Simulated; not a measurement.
Ca2Ta2O7 under strain — Ta-181 nuclear quadrupole resonance

Cell: a COD entry, relaxed with PBE at fixed cell and then changed (z compressed by 4 %).

```
Ca Ta O
1.0
     0.00000    5.18500    4.97760
     5.18500    0.00000    4.97760
     5.18500    5.18500    0.00000
Ca Ta O
4 4 14
Cartesian
  6.4812 6.4812 6.2220
  6.4812 3.8887 3.7332
  3.8887 3.8887 6.2220
  3.8887 6.4812 3.7332
  1.2962 1.2962 1.2444
  1.2962 3.8887 3.7332
  3.8887 3.8887 1.2444
  3.8887 1.2962 3.7332
  5.1850 5.1850 4.9776
  7.7775 7.7775 7.4664
  2.0173 5.1850 4.9776
  2.5925 4.6098 2.4888
  8.3527 5.1850 4.9776
  2.5925 0.5752 2.4888
  5.1850 2.0173 4.9776
  2.5925 2.5925 4.4254
  5.1850 8.3527 4.9776
  2.5925 2.5925 0.5522
  0.5752 2.5925 2.4888
  5.1850 5.1850 1.9366
  4.6098 2.5925 2.4888
  5.1850 5.1850 8.0186
```

Atom numbers follow the list; atoms alike are taken as one site, whose name carries the number of the first.

Computed with an electronic-structure code: DFT, PBE, plane waves and PAW, scalar-relativistic, 420 eV cutoff, Γ-centred 4×4×4 k-points, Fermi–Dirac smearing 0.02 eV.

Ta-181: I = 7/2, Q = 3170 mb (year-2017 value). Static lattice, zero field.

Problem. The simulated lines lie at 149.2, 154.6, 235.7, 303.9 MHz. What are |C_Q|, η and |V_zz| at Ta?

Solution. For I = 7/2 and η = 0 the lines are |C_Q|/14 times 1, 2 and 3; η shifts the lowest up most. At large η the states mix, and weaker lines appear at sums of the main ones; lines under 5 % of the strongest are left out. Here |C_Q| = 1146 MHz, η = 0.62 and |V_zz| = 14.95 × 10²¹ V/m². The calculation gives V_zz negative; the lines don't show the sign. The site has 6 O at 1.94–1.96 Å.

Without spin–orbit coupling the gradients at and beside Ta can be off by some per cent, at some sites by more. With these PAW files V_zz is typically within 2 to 3 % of all-electron values, but misses above 10 % occur on Ta. At this changed cell the PBE pressure is 17 GPa. The atoms aren't relaxed in the changed cell (largest force 0.5 eV/Å).

The run took 21 s of wall time (21 s of CPU time) and 0.78 GiB at its peak, on 1 thread of Intel Xeon 6975P-C (Granite Rapids) (x86_64; 16 cores open to the job, memory cap 3.0 GiB, no GPU), a shared host with a load of 1.1 a core.
